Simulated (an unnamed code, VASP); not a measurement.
## Ni in VASP and in the unnamed code

```
CELL_PARAMETERS angstrom
0.00000 2.61433 2.61433
2.61433 0.00000 2.61433
2.61433 2.61433 0.00000
ATOMIC_POSITIONS crystal
Ni 0.12500 0.12500 0.12500
Ni 0.87500 0.87500 0.87500
```

Alike in both runs: task single point; functional RPBE; k mesh 12 × 12 × 12; occupations fermi-dirac, width 0.1 eV; no spin polarisation.

|  | VASP | unnamed code |
| --- | --- | --- |
| version | VASP 6.6.1 | unnamed code |
| potentials or method | VASP PAW PBE potentials, release 64 (Ni) | plane waves (420 eV) with PAW, scalar-relativistic |
| plane-wave cutoff (eV) | 520 | 420 |
| valence electrons in the cell | 20 | 36 |

The unnamed code gave:

```
pressure (GPa) : -2.9
```

Question: Estimate VASP's values.

Answer: Pressure (GPa): -2.7.

The functional is the same, so the differences come from potentials, cutoffs and numerics. The two sets of potentials don't hold the same shells in valence.

Caveats: the PAW data sets were made with another functional, which shifts forces and pressure a little (VASP); the run has no spin polarisation. Spin polarisation is off, so any magnetic state and its effect on volume and gap are missing.

Cost of the runs:

- unnamed code: 2.8 s of wall time on 2 threads of an Arm Neoverse N1.

Each run was timed once on a shared host, so it is rough. A run may also have computed things that aren't shown. The unnamed code was a development build. These times show the scale of the cost.
